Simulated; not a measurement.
# Phonon dispersion of DyPb₃

Theory: DFT PBE, scalar-relativistic, plane waves, PAW, and for the lanthanide a 4f-in-core norm-conserving potential. Cutoff 630 eV, 8×8×8 k-points (Γ-centred), Gaussian smearing of 0.10 eV. No spin polarisation. Phonons by linear response, acoustic sum rule imposed.

Relaxed structure:
```
CELL_PARAMETERS angstrom
4.88841 0.00000 0.00000
0.00000 4.88841 0.00000
0.00000 0.00000 4.88841
ATOMIC_POSITIONS crystal
Dy 0.00000 0.00000 0.00000
Pb 0.50000 0.50000 0.00000
Pb 0.00000 0.50000 0.50000
Pb 0.50000 0.00000 0.50000
```

The cell has the Cu3Au (L1_2) type, in a space group that the part of the Crystallography Open Database at hand lists for this formula; it was reached from a generator's guess. In a metal, frequencies and elastic constants depend on the k mesh and the smearing, soft modes and shear constants most. Spin–orbit coupling is left out, which matters for heavy elements.

Force constants from linear response on a 2×2×2 q mesh.

Path: Γ–X–M–Γ–R–X | R–M. Only the points of the 2×2×2 mesh were computed; the rest is interpolation, which is rough on so few points. On the mesh no mode is imaginary. Distance along the path (Å⁻¹), then the branches (cm⁻¹, negative for imaginary):
```
0.000  0 0 0 64 64 64 65 65 65 98 98 98
0.161  10 10 20 63 63 64 64 65 65 95 96 96
0.321  19 19 37 58 58 61 64 68 68 90 91 91
0.482  28 28 43 50 50 63 65 73 73 82 85 85
0.643  35 35 42 43 43 65 73 73 78 78 80 80
0.803  34 35 36 46 50 61 74 74 77 78 80 82
0.964  29 30 37 50 52 54 74 76 77 78 83 85
1.125  28 28 40 47 48 60 68 72 81 82 86 87
1.285  28 28 41 43 46 66 66 68 83 84 87 87
1.512  21 35 38 48 49 61 65 76 76 84 85 87
1.740  11 27 50 54 58 58 61 65 76 86 87 89
1.967  7 14 30 61 62 63 63 64 68 93 94 95
2.194  0 0 0 64 64 64 65 65 65 98 98 98
2.473  12 12 37 59 59 61 66 66 66 91 94 94
2.751  22 22 51 51 55 58 65 65 69 86 91 91
3.029  36 36 47 47 47 49 54 54 83 93 96 96
3.307  42 42 42 45 45 46 46 46 83 100 100 100
3.534  38 40 42 47 47 47 50 53 83 95 97 97
3.762  32 35 39 47 51 52 62 66 81 85 90 92
3.989  33 34 36 45 52 59 75 75 75 76 82 85
4.216  35 35 42 43 43 65 73 73 78 78 80 80
4.296  42 42 42 45 46 46 47 47 83 99 99 99
4.457  39 39 42 45 46 51 51 53 83 95 97 97
4.618  33 33 42 44 46 58 58 61 83 89 92 92
4.779  29 29 41 43 46 65 65 67 83 85 88 88
```

The lanthanide is trivalent by construction, without f bands, f moments or other valences.

Cost: a run of the PBE phonon calculation behind this took 11 min of wall time on 3 threads of Arm Neoverse V2, with a peak memory of 2.2 GiB. Launch command: `dft run input.yaml --threads 3 --pin off --max-ram 8448MiB --backend cpu --events-out ev --progress --plain --runs-dir out`. The host was shared, and the program was a development build.
